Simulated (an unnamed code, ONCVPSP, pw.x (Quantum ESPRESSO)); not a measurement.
From atom to crystal: ONCV potential for thorium (Th)

```json
{
 "Element": "Th",
 "Generator": "ONCVPSP 4.0.1",
 "Type": "optimised norm-conserving Vanderbilt (ONCV)",
 "Functional": "PBE",
 "Relativity": "scalar-relativistic",
 "Frozen core": "[Xe] 4f14 5d10",
 "Valence charge": "12",
 "Reference configuration": "6s2 6p6 6d2 7s2",
 "Partial waves": "6s+7s: rc 2.65 bohr, ncon 5, nbas 8, qcut 4.7 1/bohr, 2 projectors; 6p: rc 3.10 bohr, ncon 4, nbas 8, qcut 4.7 1/bohr, 2 projectors, debl 3 Ha; 6d: rc 3.20 bohr, ncon 4, nbas 8, qcut 2.6 1/bohr, 2 projectors, debl 1.6 Ha; f scattering state at 0.14 Ha: rc 3.35 bohr, ncon 4, nbas 7, qcut 3.2 1/bohr, 1 projector",
 "Local potential": "polynomial inside 1.80 bohr (lpopt 5, dvloc0 2 Ha)",
 "Core correction": "Teter function fitted to the true core (icmod 2), fcfact 0.3"
}
```

In the f channel the program set the typed energies aside and used -0.140 Ha.

Atomic tests: cutoffs needed: 8.8 Ha and 20 Ha (the cutoffs (Ha) at which the residual kinetic energy of the hardest occupied pseudo-wave falls to 1 and 0.1 mHa per electron); ghost test: no bound ghost flagged; GHOST(+) flagged for s at 81.0 eV, d at 240.2 eV; largest excitation error: -13 meV (all-electron minus pseudo) for 6s2 6p6 6d3 7s0, out of 4 test configurations.

Crystal test: fcc Th in pw.x 7.5, no spin, 11³ k-points, Fermi–Dirac smearing 0.01 Ry, cutoffs 50/200 Ry. The lattice is a test structure that the element need not adopt, and mesh and smearing are coarse.

pw.x input:

```
&control
  calculation='scf', prefix='x', pseudo_dir='./', outdir='./tmp', tstress=.true., disk_io='low'
/
&system
  ibrav=0, nat=1, ntyp=1, ecutwfc=50, ecutrho=200, nbnd=14,
  occupations='smearing', smearing='fd', degauss=0.01
/
&electrons
  conv_thr=1e-09, mixing_beta=0.4, electron_maxstep=70
/
ATOMIC_SPECIES
Th 1.0 Th.UPF
CELL_PARAMETERS angstrom
  0.00000000 2.54270631 2.54270631
  2.54270631 0.00000000 2.54270631
  2.54270631 2.54270631 0.00000000
ATOMIC_POSITIONS crystal
Th 0.0000 0.0000 0.0000
K_POINTS automatic
11 11 11 0 0 0
```

```bash
pw.x < Th.scf.in > Th.scf.out
```

Q: How does the run end?

A: It converges; the pressure is -1.47 GPa against -1.02 GPa from all-electron LAPW.  The log shows:

```
     unit-cell volume          =     221.8785 (a.u.)^3
     number of electrons       =        12.00
     number of Kohn-Sham states=           14
     kinetic-energy cutoff     =      50.0000  Ry
     charge density cutoff     =     200.0000  Ry
     scf convergence threshold =      1.0E-09
     Exchange-correlation= PBE
     number of k points=    56  Fermi-Dirac smearing, width (Ry)=  0.0100
     iteration #  1     ecut=    50.00 Ry     beta= 0.40
     total energy              =     -87.14352482 Ry
     estimated scf accuracy    <       0.00470310 Ry
     iteration #  2     ecut=    50.00 Ry     beta= 0.40
     total energy              =     -87.14390275 Ry
     estimated scf accuracy    <       0.00108052 Ry
     iteration #  3     ecut=    50.00 Ry     beta= 0.40
     total energy              =     -87.14409504 Ry
     estimated scf accuracy    <       0.00010527 Ry
     iteration #  4     ecut=    50.00 Ry     beta= 0.40
     c_bands:  3 eigenvalues not converged
     total energy              =     -87.14410868 Ry
     estimated scf accuracy    <       0.00000151 Ry
     iteration #  5     ecut=    50.00 Ry     beta= 0.40
     total energy              =     -87.14410901 Ry
     estimated scf accuracy    <       0.00000017 Ry
     iteration #  6     ecut=    50.00 Ry     beta= 0.40
     total energy              =     -87.14410905 Ry
     estimated scf accuracy    <          3.1E-09 Ry
     iteration #  7     ecut=    50.00 Ry     beta= 0.40
     the Fermi energy is    15.0856 ev
!    total energy              =     -87.14410905 Ry
     estimated scf accuracy    <          4.9E-11 Ry
     smearing contrib. (-TS)   =      -0.00748038 Ry
     The total energy is F=E-TS. E is the sum of the following terms:
     one-electron contribution =       0.81510380 Ry
     hartree contribution      =       6.28205552 Ry
     xc contribution           =     -25.53268585 Ry
     ewald contribution        =     -68.70110215 Ry
     convergence has been achieved in   7 iterations
          total   stress  (Ry/bohr**3)                   (kbar)     P=      -14.71
```

One of the runs behind this, made with ONCVPSP, took 5.7 s (wall time) on one thread of Intel Xeon 6975P-C. Command: `oncvpsp.x < Th.dat > Th.out`. The machine was shared with other jobs, which can slow a run.
